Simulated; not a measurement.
# WS2: from a guess to a relaxed structure, part 2 of 2

Where does this trial cell of WS2 go when cell and atoms are let free?

DFT PBE, scalar-relativistic, plane waves, PAW.

### 3 Final relaxation

input.yaml

```yaml
crystal:
  lattice:
    - [0.0, 2.97883871, 2.97883871]
    - [2.97883871, 0.0, 2.97883871]
    - [2.97883871, 2.97883871, 0.0]
  atoms:
    - { symbol: W, position: [0.0, 0.0, 0.0], spin: 1.31 }
    - { symbol: S, position: [0.25, 0.25, 0.25] }
    - { symbol: S, position: [0.75, 0.75, 0.75] }
basis:
  ecutwfc: 420
kpoints:
  mp_grid: { grid: [14, 14, 14] }
hamiltonian:
  xc: pbe
scf:
  occupations: { method: gaussian, width: 0.1 }
output:
  forces: true
  stress: true
  eigenvalues: true
  populations: true
magnetization:
  spin_polarized: true
relax:
  adjacent_minimum: "off"
  f_tol: 0.01
  max_steps: 80
  cell: { stress_tol: 0.05 }
```

The run is started by

```bash
$ dft run input.yaml --threads 1 --pin off --max-ram 2048MiB --backend cpu --events-out ev --progress --plain --runs-dir out
```

The log of the run:

```text
Warning: RAYON_NUM_THREADS=1 ignored (pool sized by the plan → 1); use --threads N
Engine: dft, aarch64-unknown-linux-gnu
Pseudopotentials: kind: paw
Pseudopotential: W, paw, valence charge 14, recommended cutoff 420 eV (normal), W.paw
Pseudopotential: S, paw, valence charge 6, recommended cutoff 420 eV (normal), S.paw
Functional definition: PBE
  parameter kappa = 0.804
  parameter beta = 0.06672455060314922
  exchange = pbe_x(kappa = kappa, mu = beta*pi^2/3)
  correlation = pbe_c(beta = beta)
Crystal: 3 atoms, lattice volume = 52.865 Å³
Basis set: ecut = 420 eV, 1037 PW (Γ), exchange–correlation on 60×60×60 points (8 copies of the dense FFT grid, shifted against one another)
Bands: 18, of which v1, the nominal top of the filled ones, is band 13 counted from 1 (12 counted from 0)
Symmetry: 48 space group operations
Space group: Fm-3m (ITA 225), of the structure as read, at distance tolerance 3.8e-5 Å
Magnetic group: BNS 225.116 (UNI 1618), of the structure as read, at distance tolerance 3.8e-5 Å
k-points: 104 of 2744
Non-local potential: W, projectors of the file, l = 0: 3, l = 1: 2, l = 2: 2, l = 3: 1
Non-local potential: S, projectors of the file, l = 0: 2, l = 1: 2, l = 2: 2
PAW form: soft (Blöchl's): semilocal exchange-correlation on the pseudo side does not see the compensation charge
PAW one-centre angular grid: W, 590 points (default); XC on 64 Gauss nodes
PAW one-centre angular grid: S, 110 points (default); XC on 64 Gauss nodes
Initial density: superposition of atomic densities (chi_scale 0.1, normalization cell)
Starting moments: Σ|m| = 1.31 μB on 1 of 3 sites
Initial wavefunctions: pseudopotential atomic-orbital guess
Functional: x = pbe(κ = 0.804, μ = 0.2195149727645171), c = pbe(β = 0.06672455060314922)
SCF iter   1: F=—  HF=-12189.247870 eV  |F-HF|=—  |Δ(HF+E_count)|=         —  Δρ=2.73e-2 (↑2.73e-2 ↓2.55e-2)  dr2=1.47e0  dr2_m=5.88e-2  M=1.401 μB ∫|m|=1.445 μB  β_m=0.30  ethr=3.10e-3  ⟨swp⟩=5.2  Hψ=19866  notcnv=0
Mixer restart at iter 1: flushing history
preconditioner: auto → Kerker (q_TF=auto, 2.424 Å⁻¹)  [metal: Δε(μ)=0.004 eV  Ē_g=8.920 eV  σ=0.100 eV  W_gap=0.02  n_scr=14 (ndim 8)  ℏωp=21.7 eV  f_vac=0.000  D(μ)=3.64/eV (n_scr^D=50)]
spin=Collinear: Kerker preconditioning applied to the charge; magnetization (m = ρ↑ − ρ↓) channel mixes plain (no charge-response kernel on spin).
SCF iter   2: F=—  HF=-12189.046042 eV  |F-HF|=—  |Δ(HF+E_count)|=   2.02e-1  Δρ=1.93e-2 (↑1.93e-2 ↓1.84e-2)  dr2=6.06e-1  dr2_m=3.83e-2  M=1.462 μB ∫|m|=1.499 μB  β_m=0.59  ethr=3.10e-3  ⟨swp⟩=2.0  Hψ=6272  notcnv=0  defer=64
SCF iter   3: F=—  HF=-12188.950104 eV  |F-HF|=—  |Δ(HF+E_count)|=   9.59e-2  Δρ=7.65e-3 (↑7.65e-3 ↓4.67e-3)  dr2=6.16e-2  dr2_m=9.27e-3  M=1.640 μB ∫|m|=1.679 μB  β_m=0.79  ethr=2.33e-3  ⟨swp⟩=2.4  Hψ=6548  notcnv=0  defer=66
SCF iter   4: F=—  HF=-12189.015122 eV  |F-HF|=—  |Δ(HF+E_count)|=         —  Δρ=4.78e-3 (↑3.36e-3 ↓4.78e-3)  dr2=1.44e-2  dr2_m=6.43e-3  M=1.881 μB ∫|m|=1.955 μB  β_m=0.79  ethr=2.37e-4  ⟨swp⟩=2.4  Hψ=8018  notcnv=0  defer=69
Mixer restart at iter 4: flushing history
SCF iter   5: F=—  HF=-12189.020095 eV  |F-HF|=—  |Δ(HF+E_count)|=   4.97e-3  Δρ=1.90e-3 (↑1.33e-3 ↓1.90e-3)  dr2=3.78e-3  dr2_m=8.62e-4  M=1.893 μB ∫|m|=1.984 μB  β_m=0.90  ethr=5.56e-5  ⟨swp⟩=2.1  Hψ=6101  notcnv=0  defer=69
SCF iter   6: F=—  HF=-12189.021262 eV  |F-HF|=—  |Δ(HF+E_count)|=   1.17e-3  Δρ=4.61e-4 (↑4.61e-4 ↓3.70e-4)  dr2=7.73e-4  dr2_m=8.48e-6  M=1.896 μB ∫|m|=2.002 μB  β_m=0.95  ethr=1.45e-5  ⟨swp⟩=2.4  Hψ=5889  notcnv=0  defer=72
SCF iter   7: F=—  HF=-12189.021675 eV  |F-HF|=—  |Δ(HF+E_count)|=   4.13e-4  Δρ=2.09e-4 (↑2.03e-4 ↓2.09e-4)  dr2=1.77e-4  dr2_m=5.59e-7  M=1.896 μB ∫|m|=2.006 μB  β_m=0.97  ethr=2.97e-6  ⟨swp⟩=2.0  Hψ=5158  notcnv=0  defer=72
SCF iter   8: F=—  HF=-12189.021894 eV  |F-HF|=—  |Δ(HF+E_count)|=   2.19e-4  Δρ=9.28e-5 (↑9.28e-5 ↓5.49e-5)  dr2=1.28e-5  dr2_m=9.37e-7  M=1.896 μB ∫|m|=2.007 μB  β_m=0.99  ethr=6.80e-7  ⟨swp⟩=2.0  Hψ=5555  notcnv=0  defer=73
SCF iter   9: F=—  HF=-12189.021921 eV  |F-HF|=—  |Δ(HF+E_count)|=   2.70e-5  Δρ=1.92e-5 (↑1.32e-5 ↓1.92e-5)  dr2=3.35e-7  dr2_m=6.85e-8  M=1.896 μB ∫|m|=2.006 μB  β_m=0.99  ethr=4.94e-8  ⟨swp⟩=2.0  Hψ=5646  notcnv=0  defer=73
SCF iter  10: F=—  HF=-12189.021922 eV  |F-HF|=—  |Δ(HF+E_count)|=   1.29e-6  Δρ=4.03e-6 (↑4.03e-6 ↓2.87e-6)  dr2=7.93e-9  dr2_m=3.78e-9  M=1.896 μB ∫|m|=2.006 μB  β_m=1.00  ethr=1.29e-9  ⟨swp⟩=2.1  Hψ=5828  notcnv=0  defer=73
SCF iter  11: F=-12189.021923 eV  HF=-12189.021923 eV  |F-HF|=5.46e-10  |Δ(HF+E_count)|=   4.76e-8  Δρ=3.01e-7 (↑2.99e-7 ↓3.01e-7)  dr2=1.10e-10  dr2_m=1.06e-11  M=1.896 μB ∫|m|=2.006 μB  ethr=3.05e-11  ⟨swp⟩=4.0  Hψ=14164  notcnv=0
SCF 1 converged in 11 iterations: F = -12189.021923 eV  dr2 = 1.10e-10
relax step   1: F+E_penalty+E_count = -12189.02192254 eV  Δ(F+E_penalty+E_count) = +0.000e0 eV  max|allowed force component| = 2.930e-17 eV/Å  Δτ_max = 0.0000 Å  P = -1.225 GPa  Ω = 52.865 Å³  (11 SCF iters, dr2 threshold 1.00e-7 eV, accepted)
Crystal: 3 atoms, lattice volume = 52.183 Å³
Basis set: ecut = 420 eV, 965 PW (Γ), exchange–correlation on 60×60×60 points (8 copies of the dense FFT grid, shifted against one another)
Initial density: handed on by an earlier stage of this run
Starting moments: Σ|m| = 1.31 μB on 1 of 3 sites; this step starts from the density that it was given
Initial wavefunctions: those handed on with the density
iter 1 solved again at ethr=1.16e-6 eV; its pass at ethr=3.10e-3 eV (dr2=3.01e-4 eV) is discarded
SCF iter   1: F=—  HF=-12189.023310 eV  |F-HF|=—  |Δ(HF+E_count)|=         —  Δρ=7.44e-4 (↑7.44e-4 ↓6.19e-4)  dr2=2.14e-4  dr2_m=1.78e-4  M=1.879 μB ∫|m|=1.982 μB  β_m=0.65  ethr=1.16e-6  ⟨swp⟩=2.0  Hψ=21289  notcnv=0
preconditioner: auto → Kerker (q_TF=auto, 2.210 Å⁻¹)  [metal: Δε(μ)=0.025 eV  Ē_g=8.870 eV  σ=0.100 eV  W_gap=0.14  n_scr=14 (ndim 8)  ℏωp=21.8 eV  f_vac=0.018  D(μ)=1.26/eV (n_scr^D=8)]
spin=Collinear: Kerker preconditioning applied to the charge; magnetization (m = ρ↑ − ρ↓) channel mixes plain (no charge-response kernel on spin).
SCF iter   2: F=—  HF=-12189.023404 eV  |F-HF|=—  |Δ(HF+E_count)|=   9.38e-5  Δρ=3.51e-4 (↑2.54e-4 ↓3.51e-4)  dr2=9.37e-5  dr2_m=3.25e-5  M=1.878 μB ∫|m|=1.980 μB  β_m=0.65  ethr=8.25e-7  ⟨swp⟩=2.2  Hψ=5594  notcnv=0
SCF iter   3: F=—  HF=-12189.023598 eV  |F-HF|=—  |Δ(HF+E_count)|=   1.93e-4  Δρ=2.09e-4 (↑9.32e-5 ↓2.09e-4)  dr2=8.47e-5  dr2_m=4.32e-6  M=1.877 μB ∫|m|=1.978 μB  β_m=0.82  ethr=3.61e-7  ⟨swp⟩=1.7  Hψ=4457  notcnv=0
SCF iter   4: F=—  HF=-12189.023661 eV  |F-HF|=—  |Δ(HF+E_count)|=   6.31e-5  Δρ=6.19e-5 (↑6.19e-5 ↓5.57e-5)  dr2=4.45e-6  dr2_m=9.47e-7  M=1.877 μB ∫|m|=1.977 μB  β_m=0.79  ethr=3.26e-7  ⟨swp⟩=2.2  Hψ=5842  notcnv=0
SCF iter   5: F=—  HF=-12189.023662 eV  |F-HF|=—  |Δ(HF+E_count)|=   1.69e-6  Δρ=3.54e-5 (↑3.54e-5 ↓1.81e-5)  dr2=2.13e-6  dr2_m=8.25e-8  M=1.877 μB ∫|m|=1.977 μB  β_m=0.90  ethr=1.71e-8  ⟨swp⟩=2.3  Hψ=6126  notcnv=0
SCF iter   6: F=—  HF=-12189.023663 eV  |F-HF|=—  |Δ(HF+E_count)|=   8.24e-7  Δρ=1.40e-5 (↑7.44e-6 ↓1.40e-5)  dr2=4.40e-7  dr2_m=1.43e-8  M=1.877 μB ∫|m|=1.977 μB  β_m=0.92  ethr=8.20e-9  ⟨swp⟩=2.5  Hψ=6325  notcnv=0
SCF iter   7: F=—  HF=-12189.023664 eV  |F-HF|=—  |Δ(HF+E_count)|=   3.99e-7  Δρ=3.88e-6 (↑2.52e-6 ↓3.88e-6)  dr2=4.20e-8  dr2_m=6.97e-10  M=1.877 μB ∫|m|=1.977 μB  β_m=0.96  ethr=1.69e-9  ⟨swp⟩=2.0  Hψ=5449  notcnv=0
SCF iter   8: F=-12189.023664 eV  HF=-12189.023664 eV  |F-HF|=2.94e-9  |Δ(HF+E_count)|=   5.40e-8  Δρ=1.25e-6 (↑8.79e-7 ↓1.25e-6)  dr2=4.89e-9  dr2_m=4.09e-11  M=1.877 μB ∫|m|=1.977 μB  ethr=1.62e-10  ⟨swp⟩=2.0  Hψ=12580  notcnv=0
SCF 2 converged in 8 iterations: F = -12189.023664 eV  dr2 = 4.89e-9
relax step   2: F+E_penalty+E_count = -12189.02366365 eV  Δ(F+E_penalty+E_count) = -1.741e-3 eV  max|allowed force component| = 2.668e-16 eV/Å  Δτ_max = 0.0000 Å  P = +0.478 GPa  Ω = 52.183 Å³  energy of the carried Pulay correction = +1.161e-4 eV  (8 SCF iters, dr2 threshold 3.00e-7 eV, accepted)
Crystal: 3 atoms, lattice volume = 52.373 Å³
iter 1 solved again at ethr=8.94e-8 eV; its pass at ethr=3.10e-3 eV (dr2=2.32e-5 eV) is discarded
SCF iter   1: F=—  HF=-12189.023882 eV  |F-HF|=—  |Δ(HF+E_count)|=         —  Δρ=2.11e-4 (↑2.11e-4 ↓1.79e-4)  dr2=1.64e-5  dr2_m=1.48e-5  M=1.882 μB ∫|m|=1.984 μB  β_m=0.65  ethr=8.94e-8  ⟨swp⟩=2.1  Hψ=20758  notcnv=0
preconditioner: auto → Kerker (q_TF=auto, 2.209 Å⁻¹)  [metal: Δε(μ)=0.011 eV  Ē_g=8.838 eV  σ=0.100 eV  W_gap=0.06  n_scr=14 (ndim 8)  ℏωp=21.8 eV  f_vac=0.021  D(μ)=1.26/eV (n_scr^D=8)]
spin=Collinear: Kerker preconditioning applied to the charge; magnetization (m = ρ↑ − ρ↓) channel mixes plain (no charge-response kernel on spin).
SCF iter   2: F=—  HF=-12189.023890 eV  |F-HF|=—  |Δ(HF+E_count)|=   7.76e-6  Δρ=9.95e-5 (↑7.39e-5 ↓9.95e-5)  dr2=7.00e-6  dr2_m=2.75e-6  M=1.883 μB ∫|m|=1.985 μB  β_m=0.65  ethr=6.30e-8  ⟨swp⟩=2.2  Hψ=5559  notcnv=0
SCF iter   3: F=—  HF=-12189.023906 eV  |F-HF|=—  |Δ(HF+E_count)|=   1.59e-5  Δρ=5.68e-5 (↑2.49e-5 ↓5.68e-5)  dr2=6.87e-6  dr2_m=2.63e-7  M=1.883 μB ∫|m|=1.985 μB  β_m=0.82  ethr=2.69e-8  ⟨swp⟩=1.6  Hψ=4494  notcnv=0
SCF iter   4: F=—  HF=-12189.023909 eV  |F-HF|=—  |Δ(HF+E_count)|=   3.66e-6  Δρ=1.70e-5 (↑1.70e-5 ↓7.45e-6)  dr2=3.35e-7  dr2_m=3.04e-8  M=1.883 μB ∫|m|=1.985 μB  β_m=0.81  ethr=2.64e-8  ⟨swp⟩=2.5  Hψ=7051  notcnv=0
SCF iter   5: F=—  HF=-12189.023910 eV  |F-HF|=—  |Δ(HF+E_count)|=   3.95e-7  Δρ=1.14e-5 (↑1.14e-5 ↓8.03e-6)  dr2=3.55e-7  dr2_m=2.22e-9  M=1.883 μB ∫|m|=1.985 μB  β_m=0.90  ethr=1.29e-9  ⟨swp⟩=1.6  Hψ=4079  notcnv=0
SCF iter   6: F=—  HF=-12189.023910 eV  |F-HF|=—  |Δ(HF+E_count)|=   4.36e-7  Δρ=3.02e-6 (↑1.94e-6 ↓3.02e-6)  dr2=2.58e-8  dr2_m=3.67e-10  M=1.883 μB ∫|m|=1.985 μB  β_m=0.95  ethr=1.29e-9  ⟨swp⟩=2.1  Hψ=6320  notcnv=0
SCF iter   7: F=-12189.023910 eV  HF=-12189.023910 eV  |F-HF|=3.89e-10  |Δ(HF+E_count)|=   2.53e-8  Δρ=7.78e-7 (↑6.85e-7 ↓7.78e-7)  dr2=2.45e-9  dr2_m=3.70e-12  M=1.883 μB ∫|m|=1.985 μB  ethr=9.90e-11  ⟨swp⟩=1.8  Hψ=10658  notcnv=0
SCF 3 converged in 7 iterations: F = -12189.023910 eV  dr2 = 2.45e-9
relax step   3: F+E_penalty+E_count = -12189.02391009 eV  Δ(F+E_penalty+E_count) = -2.464e-4 eV  max|allowed force component| = 2.806e-16 eV/Å  Δτ_max = 0.0000 Å  P = -0.005 GPa  Ω = 52.373 Å³  energy of the carried Pulay correction = +8.366e-5 eV  (7 SCF iters, dr2 threshold 3.00e-7 eV, accepted)
Initial wavefunctions: pseudopotential atomic-orbital guess (no wavefunctions were taken with the density)
iter 1 solved again at ethr=1.90e-8 eV; its pass at ethr=3.10e-3 eV (dr2=4.93e-6 eV) is discarded
SCF iter   1: F=—  HF=-12189.023826 eV  |F-HF|=—  |Δ(HF+E_count)|=         —  Δρ=7.59e-6 (↑7.59e-6 ↓7.13e-6)  dr2=1.88e-8  dr2_m=1.34e-9  M=1.883 μB ∫|m|=1.985 μB  β_m=0.65  ethr=1.90e-8  ⟨swp⟩=3.9  Hψ=32364  notcnv=0
preconditioner: auto → Kerker (q_TF=auto, 2.209 Å⁻¹)  [metal: Δε(μ)=0.014 eV  Ē_g=8.840 eV  σ=0.100 eV  W_gap=0.08  n_scr=14 (ndim 8)  ℏωp=21.8 eV  f_vac=0.021  D(μ)=1.24/eV (n_scr^D=8)]
spin=Collinear: Kerker preconditioning applied to the charge; magnetization (m = ρ↑ − ρ↓) channel mixes plain (no charge-response kernel on spin).
SCF iter   2: F=—  HF=-12189.023826 eV  |F-HF|=—  |Δ(HF+E_count)|=   7.05e-7  Δρ=2.92e-6 (↑2.92e-6 ↓2.75e-6)  dr2=2.51e-9  dr2_m=1.89e-10  M=1.883 μB ∫|m|=1.985 μB  β_m=0.62  ethr=7.24e-11  ⟨swp⟩=2.6  Hψ=6845  notcnv=0
SCF iter   3: F=—  HF=-12189.023826 eV  |F-HF|=—  |Δ(HF+E_count)|=   4.49e-9  Δρ=7.11e-7 (↑6.45e-7 ↓7.11e-7)  dr2=9.44e-10  dr2_m=7.40e-12  M=1.883 μB ∫|m|=1.985 μB  β_m=0.81  ethr=9.66e-12  ⟨swp⟩=2.5  Hψ=6069  notcnv=0
SCF iter   4: F=—  HF=-12189.023826 eV  |F-HF|=—  |Δ(HF+E_count)|=  9.11e-10  Δρ=2.00e-7 (↑1.34e-7 ↓2.00e-7)  dr2=1.26e-10  dr2_m=1.47e-12  M=1.883 μB ∫|m|=1.985 μB  β_m=0.91  ethr=3.63e-12  ⟨swp⟩=2.2  Hψ=5767  notcnv=0
SCF iter   5: F=—  HF=-12189.023826 eV  |F-HF|=—  |Δ(HF+E_count)|=  1.82e-11  Δρ=9.36e-8 (↑9.36e-8 ↓7.99e-8)  dr2=2.82e-11  dr2_m=4.53e-14  M=1.883 μB ∫|m|=1.985 μB  β_m=0.95  ethr=1.00e-12  ⟨swp⟩=2.2  Hψ=5513  notcnv=0
SCF iter   6: F=-12189.023826 eV  HF=-12189.023826 eV  |F-HF|=1.82e-12  |Δ(HF+E_count)|=  4.91e-11  Δρ=2.52e-8 (↑2.52e-8 ↓2.35e-8)  dr2=2.17e-12  dr2_m=2.44e-14  M=1.883 μB ∫|m|=1.985 μB  ethr=1.00e-12  ⟨swp⟩=4.3  Hψ=16949  notcnv=0
SCF 4 converged in 6 iterations: F = -12189.023826 eV  dr2 = 2.17e-12
relax step   4: F+E_penalty+E_count = -12189.02382633 eV  Δ(F+E_penalty+E_count) = +8.377e-5 eV  max|allowed force component| = 3.269e-16 eV/Å  Δτ_max = 0.0000 Å  P = -0.005 GPa  Ω = 52.373 Å³  stress off target by 5.36e-3 GPa  SCF on the basis re-selected at this cell (its energy is not comparable with the rows above)  (6 SCF iters)
basis re-selected at this cell: Δ(F+E_penalty+E_count) = +8.377e-5 eV, ΔP = -0.000 GPa vs the last step (what re-selecting the basis moved, of the pressure what is left beyond the Pulay correction that the steps carried, after the strain that the cell walked since its last selection, with what the two solves' SCF thresholds leave and, on support functions, any second-order correction that the steps lacked; it is no measure of the basis error at this ecutwfc). This SCF's stress stands 5.36e-3 GPa from its target on what of the cell is left free (relax.cell.stress_tol is 5.00e-2 GPa) and its largest allowed force component is 3.27e-16 eV/Å (relax.f_tol is 1.00e-2 eV/Å): within both
SCF converged after 6 iterations
Magnetization: 1.8828 μB (13.9414 up, 12.0586 down)
Absolute magnetization: 1.9864 μB (∫|ρ↑−ρ↓|, with the PAW one-centre terms)
Spin contamination: 0.0202 ħ² per cell (⟨S²⟩ above its minimum at these occupations)
Per-site moments (μB) at R_I (Å): [(1.2265168410134957, 1.060832528861522), (0.008966994181158714, 1.060832528861522), (0.00896699418115865, 1.060832528861522)]
Free energy (F): -12189.023826 eV
Harris-Foulkes:  -12189.023826 eV  (|F-HF|=1.82e-12)
Internal energy: -12189.017603 eV  (E = F + TS)
E sigma→0 (E₀):  -12189.020715 eV
Entropy (-TS):   -0.006223 eV (-2.074 meV/atom)
Fermi energy:    12.311556 eV
--- Per-component energies (eV) ---
  E_band       = -167.316589
  E_kinetic    = 664.649909
  E_local      = -1211.399403  (includes V_loc(G=0)·N_el)
  E_nonlocal   = 58.415190
  E_hartree    = 435.031302
  E_xc         = -461.086113
  E_vxc        = -413.729365  (∫ρ·V_xc dr)
  E_paw        = -9763.296834  (= ΣΔE_a)
  E_vpaw       = -135.315508  (= ΣTr[D̂ρ^β])
  E_aug_tail   = -0.000046  (compensation charges beyond the density's cutoff)
  E_ewald      = -1911.331607
  E_smearing   = -0.006223  (= −TS)
  E_closure    = 0.000000  (closes the sum)
  Σ components = -12189.023826   (vs F -12189.023826, Δ=0.00e0)
--- Forces (eV/Å), atoms counted from 1 ---
  atom   1  W     -0.00000000     0.00000000     0.00000000
  atom   2  S     -0.00000000    -0.00000000    -0.00000000
  atom   3  S      0.00000000     0.00000000     0.00000000
  max |Σ_I F_I| component: 4.63e-17 eV/Å
--- Stress (GPa, compression-positive) ---
       -0.005357      -0.000000      -0.000000
       -0.000000      -0.005357      -0.000000
       -0.000000      -0.000000      -0.005357
  P = ⅓ Tr σ = -0.0054 GPa (-0.054 kbar)
--- Band table (eV; the first three rows and the last of 208) ---
  k-point 0 ↑: bands = ["-62.5820", "-26.9042", "-26.9042", "-26.9042", "-3.4566", "1.1828", "5.8474", "5.8474", "5.8474", "10.4972", "10.4972", "11.3532", "11.3532", "11.3532", "16.5219", "16.5219", "16.5219", "16.5532"]
  k-point 1 ↑: bands = ["-62.5819", "-26.9054", "-26.9044", "-26.9044", "-3.4027", "1.0638", "5.8851", "5.8851", "6.0281", "10.2517", "10.2517", "11.1119", "11.5675", "11.5675", "15.5148", "16.0740", "16.0740", "17.0462"]
  k-point 2 ↑: bands = ["-62.5819", "-26.9086", "-26.9049", "-26.9049", "-3.2447", "0.7590", "5.9937", "5.9937", "6.5048", "9.8364", "9.8364", "10.4911", "11.8533", "11.8533", "14.6289", "15.7504", "15.7504", "17.4616"]
  k-point 103 ↓: bands = ["-61.9077", "-26.0081", "-26.0045", "-25.9982", "-1.1298", "-0.9708", "5.1534", "5.9340", "8.0475", "8.6616", "9.8147", "12.4998", "12.7625", "13.3361", "14.5303", "14.7261", "16.2909", "18.2092"]
--- Relaxed structure (3 steps of the walk, 3 accepted, 1 SCFs on fresh bases) ---
  F+E_penalty+E_count = -12189.02382633 eV   max|allowed force component| = 3.269e-16 eV/Å   (the final SCF, on the basis selected at the relaxed cell)
  cell:  # Å, volume = 52.3729 Å³
    - [6.369215041119485e-35, 2.9695609508039333, 2.9695609508039333]
    - [2.9695609508039333, 2.6750703172701844e-34, 2.9695609508039333]
    - [2.9695609508039333, 2.9695609508039333, 1.2738430082238973e-34]
  atoms:
    - { symbol: W, position: [-1.169603696821343e-34, 7.834773324196713e-35, 7.834773324196712e-35] }
    - { symbol: S, position: [0.24999999999999997, 0.24999999999999997, 0.24999999999999997] }
    - { symbol: S, position: [0.7499999999999999, 0.7499999999999999, 0.7499999999999999] }
--- Löwdin populations: 3 sites ---
  site symbol       q [e]    m [muB]
     0      W     13.3680     1.8531
     1      S      6.2059    -0.0194
     2      S      6.2059    -0.0194
  spilling = 0.008469 (of n_electrons = 26.000000)
```

Wall time 42 s (1 thread of Arm Neoverse V2, shared host); peak memory 0.45 GiB.

Relaxation path:

| step | energy from step 1 (eV/cell) | largest force component (eV/Å) | pressure (GPa) | volume (Å³) |
| --- | --- | --- | --- | --- |
| 1 | 0.0000 | 0.0000 | -1.23 | 52.87 |
| 2 | -0.0017 | 0.0000 | 0.48 | 52.18 |
| 3 | -0.0020 | 0.0000 | -0.01 | 52.37 |
| 4 | -0.0019 | 0.0000 | -0.01 | 52.37 |

Step 1 is the start. Step 4 repeats the geometry before it on a plane-wave basis chosen anew for that cell, so its energy need not be comparable with the rows above.

Lengths and angles in the start's conventional setting:

|  | before | after | change |
| --- | --- | --- | --- |
| a (Å) | 5.958 | 5.939 | -0.3 % |
| b (Å) | 5.958 | 5.939 | -0.3 % |
| c (Å) | 5.958 | 5.939 | -0.3 % |
| volume (Å³/atom) | 17.62 | 17.46 | -0.9 % |
| shortest distance (Å) | 2.580 | 2.572 | -0.3 % |
| space group (0.01 Å) | Fm-3m | Fm-3m | same |

The run keeps the 48 symmetry operations of the start, so it could not have lowered the symmetry.

By site:

```
atom  moment in the atom's sphere (μB)  Löwdin electrons
  W1                              1.23             13.37
  S2                              0.01              6.21
  S3                              0.01              6.21
```

The Löwdin counts miss 0.22 of the 26 electrons, which the atomic orbitals do not span, so they are no charges.

### 4 What came out

The summary covers parts 1 to 2. Changes of volume or cell count from the first structure of part 1.

```
                              quantity                                                                      value
symmetry at the end (tolerance 0.05 Å)                                                space group Fm-3m (No. 225)
                     conventional cell  a = 5.939 Å, b = 5.939 Å, c = 5.939 Å, α = 90.00°, β = 90.00°, γ = 90.00°
                                volume                                                              17.46 Å³/atom
              energy over the elements                                                              -0.03 eV/atom
                       gap on the mesh                                                               none (metal)
                          total moment                                                               1.88 μB/cell
```

The space group Fm-3m (No. 225) is kept, and the volume per atom shrinks by 0.9 % from the first guess. The formation energy of this structure is too near zero to say whether it is bound against the elements. No finished test with a distortion of lower symmetry is shown, so the end may be a saddle point. The runs treat W without spin-orbit coupling. Other magnetic orders were not searched.
